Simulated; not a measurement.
Y₄Zn₁₅Cu: short dynamics, then relaxation

A packing of 20 atoms, thrown in at random and pushed apart as soft spheres with like charges further apart (1 Cu, 4 Y, 15 Zn) went through Langevin stages in a fixed cell of 18.93 Å³/atom, at one k point, without spin and with a Fermi–Dirac width of kT (0.05 eV at least). Computed with DFT PBE, scalar-relativistic, plane waves, PAW.

```tsv
thermostat (K)	duration (fs)	friction (1/fs)	cutoff (eV)	mean T (K)	mean P (GPa)	mean square displacement (Å²)
1370	72	0.030	320	1157	3.6	0.08
1370	273	0.030	420	1202	4.4	0.26
990	189	0.030	420	1162	5.0	0.23
550	174	0.030	420	524	1.9	0.13
300	237	0.030	420	334	1.8	0.09
```

Means run over the second half of a stage; pressure includes the kinetic part; displacements count from the stage's start, the atoms' common shift taken off. In so short a run the atoms moved about a bond length or less in the hot stages, so this is an annealed packing, not a quenched equilibrium liquid.

Cell and atoms were then relaxed on coarser meshes and computed once more: Cutoff 420 eV; k points 3×4×4 on the computed 20-atom cell (Γ-centred); Gaussian smearing, width 0.10 eV; no spin polarisation.

Question: What structure is left?

Answer: One draw of many: 17.87 Å³/atom with no gap on the mesh, 0.28 eV/atom below the elements' standard states (static lattices, no corrections for gases) (a random packing after short dynamics, relaxed).

Counting as bonded all pairs within 1.3 times the summed covalent radii:

```json
{"atom → neighbour": "Cu → Y", "mean count": "3.00", "mean length (Å)": "3.02", "spread (Å)": "0.07"}
{"atom → neighbour": "Cu → Zn", "mean count": "8.00", "mean length (Å)": "2.69", "spread (Å)": "0.27"}
{"atom → neighbour": "Y → Cu", "mean count": "0.75", "mean length (Å)": "3.02", "spread (Å)": "0.07"}
{"atom → neighbour": "Y → Y", "mean count": "3.50", "mean length (Å)": "3.87", "spread (Å)": "0.27"}
{"atom → neighbour": "Y → Zn", "mean count": "13.25", "mean length (Å)": "3.24", "spread (Å)": "0.27"}
{"atom → neighbour": "Zn → Cu", "mean count": "0.53", "mean length (Å)": "2.69", "spread (Å)": "0.27"}
{"atom → neighbour": "Zn → Y", "mean count": "3.53", "mean length (Å)": "3.24", "spread (Å)": "0.27"}
{"atom → neighbour": "Zn → Zn", "mean count": "6.80", "mean length (Å)": "2.70", "spread (Å)": "0.13"}
```

Angles between all pairs of such bonds at an atom (mean ± spread): 97 ± 34° at Cu, 94 ± 35° at Y, 97 ± 33° at Zn.

```
Zn Y Cu
1.0
     7.96241   -0.42997    0.33159
    -0.44230    6.43734    0.27011
     0.32215    0.25142    7.02413
Zn Y Cu
15 4 1
Direct
  0.74413 0.60421 0.20656
  0.98021 0.67183 0.90760
  0.88018 0.36342 0.43508
  0.15457 0.61267 0.59445
  0.78552 0.36170 0.78788
  0.24902 0.45343 0.92842
  0.19973 0.36382 0.30691
  0.94346 0.29125 0.08854
  0.39602 0.95131 0.46880
  0.60938 0.64914 0.87500
  0.84413 0.73224 0.57263
  0.33858 0.85899 0.84834
  0.64511 0.01861 0.69288
  0.43426 0.70345 0.18482
  0.73418 0.99969 0.34114
  0.10104 0.88372 0.22834
  0.50535 0.20275 0.07906
  0.07915 0.10840 0.70243
  0.48985 0.42691 0.55240
  0.80120 0.95326 0.99390
```

The final mesh leaves forces up to 0.15 eV/Å and stresses up to 1.9 GPa: the relaxation ran on a coarser mesh, so the cell's shape, its bonds and its energy belong partly to that mesh.

The relaxation stopped before its thresholds.

The k mesh is coarse.

Cost: 6 runs of about 71 core-minutes in all (earlier runs that led there not counted), on Arm Neoverse V1 (shared hosts).